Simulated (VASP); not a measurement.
# BNH₆: harmonic vibrations of a molecule, by functional

BNH₆, molecule in box, 8 atoms in the cell.

| Functional | Zero-point energy (eV) | Vibrational entropy at 298 K (meV/K) | Displaced cells | Ionic steps, all stages | Electronic steps, all stages |
|---|---|---|---|---|---|
| PBE | 1.851 | 0.138 | 48 | 69 | 1119 |
| RPBE | 1.847 | 0.142 | 48 | 69 | 1146 |

## Input of the first row

INCAR.step1:
```
PREC = Accurate ; ENCUT = 400
EDIFF = 1E-8 ; ISMEAR = 0
SIGMA = 0.01 ; ISYM = 0
LREAL = F ; LASPH = T
NELM = 100 ; ALGO = Normal
LWAVE = F ; LCHARG = F
IBRION = 2 ; NSW = 60
ISIF = 2 ; EDIFFG = -0.002
POTIM = 0.5
```

INCAR.step2, as INCAR.step1 but for:
```
- IBRION = 2
- NSW = 60
- ISIF = 2
- EDIFFG = -0.002
- POTIM = 0.5
+ IBRION = 5
+ NFREE = 2
+ POTIM = 0.015
+ NSW = 1
```

KPOINTS:
```
k-points
0
Gamma
  1 1 1
```

POSCAR.step1:
```
BH6N
1.0
   12.0000000000      0.0000000000      0.0000000000
    0.0000000000     12.0000000000      0.0000000000
    0.0000000000      0.0000000000     12.0000000000
B N H
1 1 6
Direct
    0.4924750000      0.5172291700      0.4416458300
    0.5256250000      0.4750708300      0.5672375000
    0.5019000000      0.4356291700      0.3828458300
    0.3973666700      0.5504708300      0.4489958300
    0.5587833300      0.5902125000      0.4197291700
    0.5201500000      0.5385791700      0.6228208300
    0.6048000000      0.4453875000      0.5692041700
    0.4739166700      0.4132875000      0.5929708300
```

Commands (each step's output is kept before the next begins):
```
cat potpaw_PBE.64/B/POTCAR potpaw_PBE.64/N/POTCAR potpaw_PBE.64/H/POTCAR > POTCAR
cp INCAR.step1 INCAR
cp POSCAR.step1 POSCAR
mpirun -np 4 vasp_gam > vasp.out
cp CONTCAR POSCAR
cp INCAR.step2 INCAR
mpirun -np 4 vasp_gam > vasp.out
```

Changes of the last row against the first:
```
(all steps)
+ GGA = RP
```

VASP 6.6.1 took 852 s on 4 cores (Intel Xeon Platinum 8375C @ 2.90GHz (Ice Lake)), a shared host.
